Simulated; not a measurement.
# Levels of theory for CrGe2N4 (MoSi2N4-type monolayer)

All numbers come from a plane-wave code. Note: simulated data, non-magnetic, for a generated structure that need not be the stable one.

Structure: CrGe2N4 (MoSi2N4-type monolayer), at its r2SCAN minimum. The sheet's in-plane cell has a = 2.940 Å, b = 2.940 Å (γ = 120.0°), and its outermost atoms lie 7.22 Å apart along the normal. Cr is surrounded by 6 N at 2.03 Å; N is surrounded by 1 Ge at 1.86 Å and 3 Cr at 2.03 Å; Ge is surrounded by 4 N at 1.81–1.86 Å; N is surrounded by 3 Ge at 1.81 Å.

```cif
data_structure
_symmetry_space_group_name_H-M 'P 1'
_symmetry_Int_Tables_number 1
_cell_length_a 2.9403
_cell_length_b 2.9403
_cell_length_c 39.2026
_cell_angle_alpha 90.000
_cell_angle_beta 90.000
_cell_angle_gamma 120.000
_cell_volume 293.50
loop_
_atom_site_label
_atom_site_type_symbol
_atom_site_fract_x
_atom_site_fract_y
_atom_site_fract_z
_atom_site_occupancy
Cr1 Cr 0.00000 0.00000 0.33161 1
N1 N 0.33333 0.66667 0.36018 1
N2 N 0.33333 0.66667 0.30304 1
Ge1 Ge 0.33333 0.66667 0.40756 1
Ge2 Ge 0.33333 0.66667 0.25566 1
N3 N 0.66667 0.33333 0.42367 1
N4 N 0.66667 0.33333 0.23955 1
```
Periodic in the plane only; c spans the vacuum.

Relaxed lattice by functional, symmetry kept:
```json
{"functional": "PBE", "k mesh": "12×12×1", "a (Å)": "2.964", "thickness (Å)": "7.31"}
{"functional": "r2SCAN", "k mesh": "12×12×1", "a (Å)": "2.940", "thickness (Å)": "7.22"}
```

Band edges at fixed r2SCAN geometry:
```csv
level,k mesh,gap (eV),kind,edges,least direct gap (eV),rough cost
PBE+SOC,12×12×1,0.12,indirect,Γ–M (0.04) → K,0.83,5 core-minutes
r2SCAN,12×12×1,0.11,indirect,Γ → K,0.83,60 core-seconds
HSE06,6×6×1,0.41,indirect,Γ → K,0.66,7 core-minutes
```
All runs use a smearing of 0.02 eV.
Wave cutoffs: 420 eV, 500 eV (r2SCAN).
Points off the special ones are mesh points or PBE's searched band edges, reused at the other levels. PBE's own run along the path (0.12 eV) came before the search for the edges and missed one, so it isn't listed.
Costs come from shared machines and give only the order. The runs had 4 threads of Arm Neoverse V2, on a shared host.

HSE06 gives an indirect gap of 0.41 eV, from Γ to K; the least direct gap is 0.66 eV at K.

Among these functionals the gap stays indirect.

Only the levels marked +SOC include spin-orbit coupling.

The meshes of the hybrids are coarse, so their gaps aren't converged to the digits shown.

For some runs the program warns that the potential is rough where the density is thin, which bears on empty states near the vacuum.
